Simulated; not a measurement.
Space group Im-3m (No. 229). a = 5.908 Å, b = 5.908 Å, c = 5.908 Å, α = 90.00°, β = 90.00°, γ = 90.00°
```
atom  site  symmetry       x       y       z
  Al    8c      .-3m  0.2500  0.7500  0.2500
  Ni    6b    4/mm.m  0.0000  0.5000  0.0000
  Pt    2a      m-3m  0.0000  0.0000  0.0000
```

Equation of state of this Al4Ni3Pt structure (not necessarily the ground state), with shape and atoms relaxed at each volume where symmetry leaves them free. It has no gap at any of these volumes. The calculation used DFT PBE, scalar-relativistic, plane waves, PAW.

Plane waves to 420 eV, a k mesh through Γ of 10×10×10 on the computed 8-atom cell and Gaussian smearing (0.10 eV); no spin polarisation.

```tsv
V (Å³/atom)	E − E(largest V) (meV/atom)	P (GPa)
11.726	42.15	19.14
12.112	5.19	11.69
12.499	-15.19	5.37
12.886	-21.48	0.00
13.272	-15.81	-4.56
13.659	0.00	-8.43
```

Q: Fit a third-order Birch–Murnaghan equation, E = E0 + (9V0B0/16)·[(x − 1)³B0' + (x − 1)²(6 − 4x)] with x = (V0/V)^(2/3), to E(V).

A: V0 = 12.89 Å³/atom, B0 = 165 GPa, B0' = 4.4.

Spin-orbit coupling is left out, which matters for the bands of heavy elements. Spin polarisation was left out, and a magnetic state may lie lower.

The cell was found from a structure generator's guess, not taken from experiment.

One of the runs behind this, the PBE cell relaxation (8 atoms in its input), took 69 s of wall time on one thread of AMD EPYC 7R43 (Zen 3), with a peak memory of 0.56 GiB. The command was `dft run input.yaml --threads 1 --pin off --max-ram 2560MiB --backend cpu --events-out ev --progress --plain --runs-dir out`. The host was shared, and the program was a development build.
